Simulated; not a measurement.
**InF3 (element-swapped structure): how the settings move a single-point run**

Question: which choices in the input matter for InF3 (element-swapped structure)?

Method: reference: DFT PBE, plane waves, PAW, scalar-relativistic, no spin polarisation.

**1. Starting point**

Symmetry: Pm-3m, No. 221, cubic system. Conventional cell: a = 4.005 Å, b = 4.005 Å, c = 4.005 Å, α = 90.00°, β = 90.00°, γ = 90.00°. F (site symmetry 4/mmm) is surrounded by 8 F at 2.83 Å and 4 In at 2.83 Å. Around In (site symmetry m-3m) lie 12 F at 2.83 Å.

As a file:

```cif
data_structure
_symmetry_space_group_name_H-M 'P 1'
_symmetry_Int_Tables_number 1
_cell_length_a 4.0046
_cell_length_b 4.0046
_cell_length_c 4.0046
_cell_angle_alpha 90.000
_cell_angle_beta 90.000
_cell_angle_gamma 90.000
_cell_volume 64.22
loop_
_atom_site_label
_atom_site_type_symbol
_atom_site_fract_x
_atom_site_fract_y
_atom_site_fract_z
_atom_site_occupancy
F1 F 0.00000 0.50000 0.50000 1
F2 F 0.50000 0.00000 0.50000 1
F3 F 0.50000 0.50000 0.00000 1
In1 In 0.00000 0.00000 0.00000 1
```

**2. Baseline**

The input, input.yaml:

```yaml
crystal:
  lattice:
    - [4.004642, 0.0, 0.0]
    - [0.0, 4.004642, 0.0]
    - [0.0, 0.0, 4.004642]
  atoms:
    - { symbol: F, position: [0.0, 0.5, 0.5] }
    - { symbol: F, position: [0.5, 0.0, 0.5] }
    - { symbol: F, position: [0.5, 0.5, 0.0] }
    - { symbol: In, position: [0.0, 0.0, 0.0] }
  symmetry: { tolerance: 0.0003 }
kpoints:
  mp_grid: { grid: [5, 5, 5], shift: [0, 0, 0] }
magnetization:
  spin_polarized: false
scf:
  occupations: { method: fermi_dirac }
hamiltonian:
  pseudopotentials: { kind: paw }
  xc: pbe
basis:
  ecutwfc: 420
output:
  forces: true
  stress: true
  eigenvalues: true
  write_density: true
  write_potential: true
  elf: true
  volumetric_format: npy
```

The run is started by

```
dft run input.yaml --threads 1 --pin off --max-ram 2560MiB --backend cpu --events-out ev --progress --plain --runs-dir out
```

**3. Variant: mixing.algorithm anderson, mixing.beta 0.3**

Edit input.yaml of step 2 so:

```diff
@@ -17,2 +17,3 @@
   occupations: { method: fermi_dirac }
+  mixing: { algorithm: anderson, beta: 0.3 }
 hamiltonian:
```

**4. Changing settings: accuracy high**

Edit input.yaml of step 2 so:

```diff
@@ -30 +30,2 @@
   volumetric_format: npy
+accuracy: high
```

**5. Changing settings: mixing.algorithm msr1, mixing.beta 0.1, mixing.ndim 2**

Edit input.yaml of step 2 so:

```diff
@@ -17,2 +17,3 @@
   occupations: { method: fermi_dirac }
+  mixing: { algorithm: msr1, beta: 0.1, ndim: 2 }
 hamiltonian:
@@ -26,5 +27 @@
   eigenvalues: true
-  write_density: true
-  write_potential: true
-  elf: true
-  volumetric_format: npy
```

**6. Changed: symmetry.detect false, tolerance left out**

Edit input.yaml of step 2 so:

```diff
@@ -10,3 +10,3 @@
     - { symbol: In, position: [0.0, 0.0, 0.0] }
-  symmetry: { tolerance: 0.0003 }
+  symmetry: { detect: false }
 kpoints:
@@ -26,5 +26 @@
   eigenvalues: true
-  write_density: true
-  write_potential: true
-  elf: true
-  volumetric_format: npy
```

**Question.** What will these runs give? Wanted: for each run, ending; energy change; pressure; gap; force.

**Answer**, as computed:

| run | ending | energy change | pressure (GPa) | gap (eV) | force (eV/Å) | cycles | time |
| --- | --- | --- | --- | --- | --- | --- | --- |
| reference | converged | 0 | -17.9 | 0.00 | 0.00 | 6 | 1.4 s |
| 1: mixing.algorithm anderson, mixing.beta 0.3 | converged | 0.0 meV/atom | -17.9 | 0.00 | 0.00 | 7 | 1.4 s |
| 2: accuracy high | converged | 0.0 meV/atom | -17.9 | 0.00 | 0.00 | 8 | 1.6 s |
| 3: mixing.algorithm msr1, mixing.beta 0.1, mixing.ndim 2 | converged | 0.0 meV/atom | -17.9 | 0.00 | 0.00 | 8 | 1.1 s |
| 4: symmetry.detect false, tolerance left out | converged | 0.0 meV/atom | -17.9 | 0.00 | 0.00 | 6 | 8.4 s |

Times don't compare one to one where runs were asked for different outputs or read a saved state (see the inputs); cycles may leave out searches for a lower state.

Residual by cycle in the longest SCF loop of each run; runs are numbered as in the table. The quantity is the density residual dr2, in eV.

| cycle | reference | run 1 | run 2 | run 3 | run 4 |
| --- | --- | --- | --- | --- | --- |
| 1 | 0.00398 | 0.00398 | 0.00397 | 0.00398 | 0.00394 |
| 2 | 8.1e-4 | 0.00179 | 9.2e-4 | 0.00301 | 7.7e-4 |
| 3 | 1.6e-4 | 2.4e-4 | 1.8e-4 | 6.7e-4 | 1.4e-4 |
| 4 | 2.2e-5 | 3.3e-5 | 2.4e-5 | 1.4e-4 | 2.2e-5 |
| 5 | 6.8e-7 | 1.2e-6 | 6.5e-7 | 1.5e-5 | 7.2e-7 |
| 6 | 1.8e-8 | 4.6e-7 | 1.5e-8 | 1.5e-6 | 1.7e-8 |
| 7 | - | 2.7e-8 | 2.0e-10 | 1.4e-7 | - |
| 8 | - | - | 4.3e-12 | 2.3e-8 | - |

**Reading.** Of the converged runs whose energies compare with the reference's, none moves it noticeably. The structure is not at rest: the sound run finds -18 GPa, so these are no properties of the relaxed crystal. 

Caveats on the reference run: its mesh is coarse for a cell with so small a gap or none; the structure is made up and not relaxed.

Timing: 5 timed runs behind this (inputs of 4 atoms) took 1.1 to 8.4 s of wall time each (median 1.4 s), on one thread (processor not recorded). The program was a development build.
